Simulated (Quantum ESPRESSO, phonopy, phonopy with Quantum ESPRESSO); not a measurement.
# Grüneisen parameters and expansion of ZnSe (F-43m), part 8 of 9

Which modes of ZnSe drive its thermal expansion?

Quantum ESPRESSO 7.5; DFT PBE, scalar-relativistic, plane waves, GBRV ultrasoft pseudopotentials.

So far. Step 24 (Lattice dynamics at this volume, V/V0 0.97): The time given is that of the 2 pw.x runs on displaced cells behind this step. Step 25 (Self-consistent run, V/V0 1.045): The run ends at a pressure of -2.33 GPa.

### 26. Born charges and dielectric tensor

In a polar crystal the Born charges and ε∞ give the long-range dipole term that a finite supercell misses. They are those of this k-mesh and were not tested on a denser one; where the gap is small they converge slowly, and the LO modes with them.

File ph.in:

```
phonons
&inputph
   prefix = 'x'
   outdir = './tmp'
   fildyn = 'x.dyn'
   tr2_ph = 1.0d-18
   epsil = .true.
/
0.000000000 0.000000000 0.000000000
```

File scf.in:

```
&control
   calculation = 'scf'
   prefix = 'x'
   outdir = './tmp'
   pseudo_dir = './pseudo'
   tprnfor = .true.
   tstress = .true.
/
&system
   ibrav = 0
   nat = 2
   ntyp = 2
   ecutwfc = 45.0
   ecutrho = 270.0
   occupations = 'fixed'
   nbnd = 15
/
&electrons
   conv_thr = 1.0d-12
   mixing_beta = 0.7
   electron_maxstep = 100
/
ATOMIC_SPECIES
 Zn     65.3800  Zn.upf
 Se     78.9710  Se.upf
CELL_PARAMETERS angstrom
     0.000000000    2.906877187    2.906877187
     2.906877187    0.000000000    2.906877187
     2.906877187    2.906877187    0.000000000
ATOMIC_POSITIONS crystal
 Zn     0.000000000   0.000000000   0.000000000
 Se     0.250000000   0.250000000   0.250000000
K_POINTS automatic
 8 8 8 0 0 0
```

Command:

```console
> OMP_NUM_THREADS=1 mpirun -n 8 ph.x -nk 8 -in ph.in > ph.out
```

The log of the run:

```text
[banner, memory and clock lines left out]
Program PHONON v.7.5

     ./tmp/x.save/

     IMPORTANT: XC functional enforced from input :
     Exchange-correlation= PBE
                           (   1   4   3   4   0   0   0)
     Any further DFT definition will be discarded
     Please, verify this is what you really want

     G-vector sticks info

     Reading collected, re-writing distributed wavefunctions in ./tmp/

     Number and degeneracy of irreps per q-point
       N         xq(1)         xq(2)         xq(3)   N irreps
[...]
freq (    1) =      -0.028996 [THz] =      -0.967197 [cm-1]
     freq (    2) =      -0.028996 [THz] =      -0.967197 [cm-1]
     freq (    3) =      -0.028996 [THz] =      -0.967197 [cm-1]
     freq (    4) =       5.426926 [THz] =     181.022779 [cm-1]
     freq (    5) =       5.426926 [THz] =     181.022779 [cm-1]
     freq (    6) =       5.426926 [THz] =     181.022779 [cm-1]
 **************************************************************************

     Mode symmetry, T_d (-43m)  point group:

     freq (   1-   3) =         -1.0  [cm-1]   --> T_2  G_15 P_4   I+R
     freq (   4-   6) =        181.0  [cm-1]   --> T_2  G_15 P_4   I+R
```

Run time: 3.3 min. Hardware: 8 MPI ranks of Arm Neoverse N1, shared host; 26 min of CPU time.

The Born charges sum to zero within 0.050 e; the rest is removed before use. Acoustic frequencies in this log differ from zero by the error of the sum rule, which ph.x does not impose.

### 27. Forces on a displaced cell

One atom (for the harmonic constants) or a pair of atoms (for the cubic ones) is moved by a few hundredths of an ångström; the forces on all atoms give a column of force constants. The threshold is tight because the forces are small.

System of this step: ZnSe. The structure is monoclinic, space group Cm (No. 8). Conventional cell: a = 14.241 Å, b = 8.222 Å, c = 8.222 Å, α = 90.00°, β = 125.26°, γ = 90.00°. Nearest to Zn lie 4 Se at 2.50 to 2.53 Å. Nearest to Zn lie 4 Se at 2.52 Å. Zn has 4 Se at 2.52 Å nearest. Nearest to Zn lie 4 Se at 2.52 Å. Farther neighbours and most contacts between anions are not listed.

File disp-00001.in:

```
&control
   calculation = 'scf'
   prefix = 'x'
   outdir = './tmp'
   pseudo_dir = './pseudo'
   tprnfor = .true.
   disk_io = 'none'
/
&system
   ibrav = 0
   nat = 16
   ntyp = 2
   ecutwfc = 45.0
   ecutrho = 270.0
   occupations = 'fixed'
   nbnd = 106
/
&electrons
   conv_thr = 1.0d-11
   mixing_beta = 0.7
   electron_maxstep = 100
/
ATOMIC_SPECIES
 Zn     65.3800  Zn.upf
 Se     78.9710  Se.upf
CELL_PARAMETERS angstrom
     0.000000000    5.813754374    5.813754374
     5.813754374    0.000000000    5.813754374
     5.813754374    5.813754374    0.000000000
ATOMIC_POSITIONS crystal
 Zn     0.002432531   0.000000000   0.000000000
 Zn     0.500000000   0.000000000   0.000000000
 Zn     0.000000000   0.500000000   0.000000000
 Zn     0.500000000   0.500000000   0.000000000
 Zn     0.000000000   0.000000000   0.500000000
 Zn     0.500000000   0.000000000   0.500000000
 Zn     0.000000000   0.500000000   0.500000000
 Zn     0.500000000   0.500000000   0.500000000
 Se     0.125000000   0.125000000   0.125000000
 Se     0.625000000   0.125000000   0.125000000
 Se     0.125000000   0.625000000   0.125000000
 Se     0.625000000   0.625000000   0.125000000
 Se     0.125000000   0.125000000   0.625000000
 Se     0.625000000   0.125000000   0.625000000
 Se     0.125000000   0.625000000   0.625000000
 Se     0.625000000   0.625000000   0.625000000
K_POINTS automatic
 3 3 3 0 0 0
```

Command:

```console
> OMP_NUM_THREADS=1 mpirun -n 4 pw.x -nk 4 -in disp-00001.in > disp-00001.out
```

The log of the run:

```text
[banner, memory and clock lines left out]
Program PWSCF v.7.5

     Message from routine setup:
     using ibrav=0 with symmetry is DISCOURAGED, use correct ibrav instead

     G-vector sticks info

     bravais-lattice index     =            0
     lattice parameter (alat)  =      15.5371  a.u.
     unit-cell volume          =    2652.1412 (a.u.)^3
     number of atoms/cell      =           16
     number of atomic types    =            2
     number of electrons       =       208.00
[...]
atom    1 type  1   force =    -0.00012202   -0.00270099   -0.00270099
     atom    2 type  1   force =     0.00000533    0.00053633    0.00053633
     atom    3 type  1   force =     0.00027860   -0.00037826    0.00025787
[...]
atom   15 type  2   force =    -0.00002163    0.00000563    0.00000563
     atom   16 type  2   force =     0.00002096    0.00000566    0.00000566

     Total force =     0.004766     Total SCF correction =     0.000004
     Message from routine punch:
     Nothing written, as per user request (disk_io='none')
[key lines of the parts left out:]
!    total energy              =   -4042.06883934 Ry
convergence has been achieved in  15 iterations
```

It took 8.1 min on 4 MPI ranks; 32 min of CPU time.

### 28. Lattice dynamics at this volume, V/V0 1.045

This step: DFT PBE, scalar-relativistic, plane waves, GBRV ultrasoft pseudopotentials (phonopy with Quantum ESPRESSO 4.10.0 / 7.5).

Elapsed: 8.2 min, on 8 threads.

Phonopy, LO-TO term from ph.x's tensors. The phonon branches at the labelled points (cm⁻¹):

| point | branch 1 | branch 2 | branch 3 | branch 4 | branch 5 | branch 6 |
| --- | --- | --- | --- | --- | --- | --- |
| Γ | 0 | 0 | 0 | 181 | 181 | 220 |
| halfway | 53 | 53 | 107 | 180 | 180 | 211 |
| X | 70 | 70 | 174 | 181 | 181 | 183 |
| halfway | 70 | 82 | 169 | 175 | 181 | 189 |
| U | 68 | 104 | 156 | 170 | 181 | 193 |
| jump to K | 68 | 104 | 156 | 170 | 181 | 193 |
| halfway | 45 | 74 | 106 | 180 | 184 | 203 |
| Γ | 0 | 0 | 0 | 181 | 181 | 220 |
| halfway | 40 | 40 | 104 | 180 | 180 | 210 |
| L | 56 | 56 | 162 | 180 | 180 | 187 |
| halfway | 65 | 93 | 151 | 175 | 181 | 191 |
| W | 81 | 105 | 154 | 163 | 186 | 191 |
| halfway | 75 | 86 | 167 | 168 | 185 | 189 |
| X | 70 | 70 | 174 | 181 | 181 | 183 |

The phonon branches as a text plot (rows in cm⁻¹):

```
    215 |*******                 ***********
    206 |       **              *           ***
    197 |         *      ***                   *
    188 |          ** ***   *****               *****************
    179 |***********************************************       **
    169 |            *******                           ***   ****
    160 |          **    **                      ****     ***
    151 |         *                             *    *******
    142 |                  *                   *
    133 |       **          **
    124 |                     **             **
    114 |                  *
    105 |     **          * **  *           *          *****
     96 |                *    **                      *     *
     87 |    *          *        **                          *
     78 |             **        *          *         *  ********
     69 |         **********                        * **       **
     60 |  **   **          **   ****            *****
     50 |     **              **         **  ****
     41 |    *                  *  **       *
     32 | ***                    **  *  *  *
     23 |                          ***   **
     14 | *                          *  *
      5 |*                            **
         Γ           X  U|K            Γ         L        W     X
```

No mode is imaginary beyond numerical noise along the path. The highest zone-centre mode (no LO–TO term) moved by -7.6 % for a volume change of +4.5 %.

The time given is that of the 2 pw.x runs on displaced cells behind this step.

### 29. Self-consistent run, V/V0 1.06

A tight ground state at this cell gives the energy of this member; its pressure is the stress at this cutoff, which can carry an offset from the finite basis.

This step: DFT PBE, scalar-relativistic, plane waves, GBRV ultrasoft pseudopotentials (Quantum ESPRESSO 7.5).

System of this step: ZnSe. The structure is cubic, space group F-43m (No. 216). Conventional cell: a = 5.841 Å, b = 5.841 Å, c = 5.841 Å, α = 90.00°, β = 90.00°, γ = 90.00°. Zn has 4 Se at 2.53 Å nearest. Nearest to Se lie 4 Zn at 2.53 Å. Farther neighbours and most contacts between anions are not listed.

scf.in, as its differences from that of step 26:

```diff
@@ -26,5 +26,5 @@
 CELL_PARAMETERS angstrom
-     0.000000000    2.906877187    2.906877187
-     2.906877187    0.000000000    2.906877187
-     2.906877187    2.906877187    0.000000000
+     0.000000000    2.920719668    2.920719668
+     2.920719668    0.000000000    2.920719668
+     2.920719668    2.920719668    0.000000000
 ATOMIC_POSITIONS crystal
```

Command:

```console
> OMP_NUM_THREADS=1 mpirun -n 8 pw.x -nk 8 -in scf.in > scf.out
```

The log of the run:

```text
[banner, memory and clock lines left out]
Program PWSCF v.7.5

     Message from routine setup:
     using ibrav=0 with symmetry is DISCOURAGED, use correct ibrav instead

     G-vector sticks info

     bravais-lattice index     =            0
     lattice parameter (alat)  =       7.8056  a.u.
     unit-cell volume          =     336.2763 (a.u.)^3
     number of atoms/cell      =            2
     number of atomic types    =            2
     number of electrons       =        26.00
[...]
atom    2 type  2   force =     0.00000000    0.00000000   -0.00000000

     Total force =     0.000000     Total SCF correction =     0.000000

     Computing stress (Cartesian axis) and pressure

          total   stress  (Ry/bohr**3)                   (kbar)     P=      -29.74
  -0.00020220   0.00000000   0.00000000          -29.74        0.00        0.00
   0.00000000  -0.00020220   0.00000000            0.00      -29.74        0.00
   0.00000000  -0.00000000  -0.00020220            0.00       -0.00      -29.74

     XML data file, charge density, pseudopotentials, collected wavefunctions
[key lines of the parts left out:]
!    total energy              =    -505.25818996 Ry
convergence has been achieved in  10 iterations
```

Wall time 8 s (8 MPI ranks); 63 s of CPU time.

The run ends at a pressure of -2.97 GPa.

### 30. Zone-centre response

In a polar crystal the Born charges and ε∞ give the long-range dipole term that a finite supercell misses. They are those of this k-mesh and were not tested on a denser one; where the gap is small they converge slowly, and the LO modes with them.

ph.in is that of step 26.

scf.in is that of step 29.

Command:

```console
> OMP_NUM_THREADS=1 mpirun -n 8 ph.x -nk 8 -in ph.in > ph.out
```

The log of the run:

```text
[banner, memory and clock lines left out]
Program PHONON v.7.5

     ./tmp/x.save/

     IMPORTANT: XC functional enforced from input :
     Exchange-correlation= PBE
                           (   1   4   3   4   0   0   0)
     Any further DFT definition will be discarded
     Please, verify this is what you really want

     G-vector sticks info

     Reading collected, re-writing distributed wavefunctions in ./tmp/

     Number and degeneracy of irreps per q-point
       N         xq(1)         xq(2)         xq(3)   N irreps
[...]
freq (    1) =       0.091934 [THz] =       3.066600 [cm-1]
     freq (    2) =       0.091934 [THz] =       3.066600 [cm-1]
     freq (    3) =       0.091934 [THz] =       3.066600 [cm-1]
     freq (    4) =       5.287331 [THz] =     176.366376 [cm-1]
     freq (    5) =       5.287331 [THz] =     176.366376 [cm-1]
     freq (    6) =       5.287331 [THz] =     176.366376 [cm-1]
 **************************************************************************

     Mode symmetry, T_d (-43m)  point group:

     freq (   1-   3) =          3.1  [cm-1]   --> T_2  G_15 P_4   I+R
     freq (   4-   6) =        176.4  [cm-1]   --> T_2  G_15 P_4   I+R
```

Elapsed: 3.3 min, on 8 MPI ranks; 26 min of CPU time.

The Born charges sum to zero within 0.052 e; the rest is removed before use. Acoustic frequencies in this log differ from zero by the error of the sum rule, which ph.x does not impose.

### 31. A displaced supercell

One atom (for the harmonic constants) or a pair of atoms (for the cubic ones) is moved by a few hundredths of an ångström; the forces on all atoms give a column of force constants. The threshold is tight because the forces are small.

System of this step: ZnSe. It takes space group Cm (No. 8, monoclinic). Conventional cell: a = 14.309 Å, b = 8.261 Å, c = 8.261 Å, α = 90.00°, β = 125.26°, γ = 90.00°. Nearest to Zn lie 4 Se at 2.51 to 2.55 Å. Zn has 4 Se at 2.53 Å nearest. Nearest to Zn lie 4 Se at 2.53 Å. Nearest to Zn lie 4 Se at 2.53 Å. Farther neighbours and most contacts between anions are not listed.

disp-00001.in, as its differences from that of step 27:

```diff
@@ -26,7 +26,7 @@
 CELL_PARAMETERS angstrom
-     0.000000000    5.813754374    5.813754374
-     5.813754374    0.000000000    5.813754374
-     5.813754374    5.813754374    0.000000000
+     0.000000000    5.841439336    5.841439336
+     5.841439336    0.000000000    5.841439336
+     5.841439336    5.841439336    0.000000000
 ATOMIC_POSITIONS crystal
- Zn     0.002432531   0.000000000   0.000000000
+ Zn     0.002421002   0.000000000   0.000000000
  Zn     0.500000000   0.000000000   0.000000000
```

Command:

```console
> OMP_NUM_THREADS=1 mpirun -n 4 pw.x -nk 4 -in disp-00001.in > disp-00001.out
```

The log of the run:

```text
[banner, memory and clock lines left out]
Program PWSCF v.7.5

     Message from routine setup:
     using ibrav=0 with symmetry is DISCOURAGED, use correct ibrav instead

     G-vector sticks info

     bravais-lattice index     =            0
     lattice parameter (alat)  =      15.6111  a.u.
     unit-cell volume          =    2690.2102 (a.u.)^3
     number of atoms/cell      =           16
     number of atomic types    =            2
     number of electrons       =       208.00
[...]
atom    1 type  1   force =    -0.00011634   -0.00256895   -0.00256895
     atom    2 type  1   force =     0.00000533    0.00053250    0.00053250
     atom    3 type  1   force =     0.00027676   -0.00037953    0.00025654
[...]
atom   15 type  2   force =    -0.00002075    0.00000598    0.00000598
     atom   16 type  2   force =     0.00001964    0.00000549    0.00000549

     Total force =     0.004520     Total SCF correction =     0.000005
     Message from routine punch:
     Nothing written, as per user request (disk_io='none')
[key lines of the parts left out:]
!    total energy              =   -4042.06264098 Ry
convergence has been achieved in  14 iterations
```

The job ended after 7.6 min (4 MPI ranks).

### 32. Phonons, V/V0 1.06

This step: DFT PBE, scalar-relativistic, plane waves, GBRV ultrasoft pseudopotentials (phonopy with Quantum ESPRESSO 4.10.0 / 7.5).

Wall time 8 min (8 threads); 62 min of CPU time.

Phonopy, LO-TO term from ph.x's tensors. Phonon branches along the path, in cm⁻¹:

| point | branch 1 | branch 2 | branch 3 | branch 4 | branch 5 | branch 6 |
| --- | --- | --- | --- | --- | --- | --- |
| Γ | 0 | 0 | 0 | 176 | 176 | 215 |
| halfway | 53 | 53 | 105 | 175 | 175 | 207 |
| X | 71 | 71 | 170 | 176 | 176 | 180 |
| halfway | 70 | 82 | 165 | 171 | 176 | 184 |
| U | 68 | 104 | 153 | 166 | 175 | 188 |
| jump to K | 68 | 104 | 153 | 166 | 175 | 188 |
| halfway | 46 | 74 | 105 | 175 | 179 | 199 |
| Γ | 0 | 0 | 0 | 176 | 176 | 215 |
| halfway | 40 | 40 | 102 | 175 | 175 | 205 |
| L | 56 | 56 | 160 | 174 | 174 | 182 |
| halfway | 65 | 93 | 149 | 171 | 176 | 186 |
| W | 80 | 105 | 151 | 160 | 181 | 186 |
| halfway | 76 | 87 | 164 | 164 | 179 | 184 |
| X | 71 | 71 | 170 | 176 | 176 | 180 |

The phonon branches as a text plot (rows in cm⁻¹):

```
    211 |*******                 ***********
    202 |       **              *           ***
    193 |         *        *                   *
    184 |          ******** ****                *****************
    175 |************************************************    ****
    166 |             ******                           ***   ****
    157 |          **    **                     ******    ***
    148 |         *                                   ******
    139 |                  *                   *
    130 |       **          **
    121 |                     **             **
    112 |                  *
    103 |     **          * **  *           *          ******
     94 |                *    **                      *
     85 |    *         **        **                  *       *
     76 |             *         *          *            *********
     67 |         **********                        * **        *
     58 |  **   **          **** ****    **     ******
     49 |     **                *            ***
     40 |    *                     **       *
     31 | ***                    **  *  *  *
     22 |                          ***   **
     13 | *                          *  *
      4 |*                            **
         Γ           X  U|K            Γ         L        W     X
```

No mode is imaginary beyond numerical noise along the path. The highest zone-centre mode (no LO–TO term) moved by -10.0 % for a volume change of +6.0 %.

The time given is that of the 2 pw.x runs on displaced cells behind this step.

### 33. Mode Grüneisen parameters

This step: DFT PBE, scalar-relativistic, plane waves, GBRV ultrasoft pseudopotentials (phonopy 4.10.0).

Numbers from this step:

- share of modes with a negative Grüneisen parameter: 0.333

Mean Grüneisen, by row:

| T (K) | heat-capacity-weighted mean | root mean square |
| --- | --- | --- |
| 50 | -0.148 | 1.108 |
| 100 | 0.512 | 1.335 |
| 200 | 0.737 | 1.414 |
| 300 | 0.781 | 1.429 |
| 500 | 0.803 | 1.437 |
| 800 | 0.811 | 1.439 |

[end of part 8 of 9]

[Logs are printed without paths, hosts, clocks, repeated set-up lines and the standing remarks that a program may print on its own settings, such as how far it seeks lower states.]

[Hosts, paths, dates, database ids (printed as entryN), source tags and the programs' standing remarks are cut or masked in the printed files.]

[A step with changed settings may run another functional than the one named; its input shows which.]

[Of the runs on displaced cells, only some may be shown.]
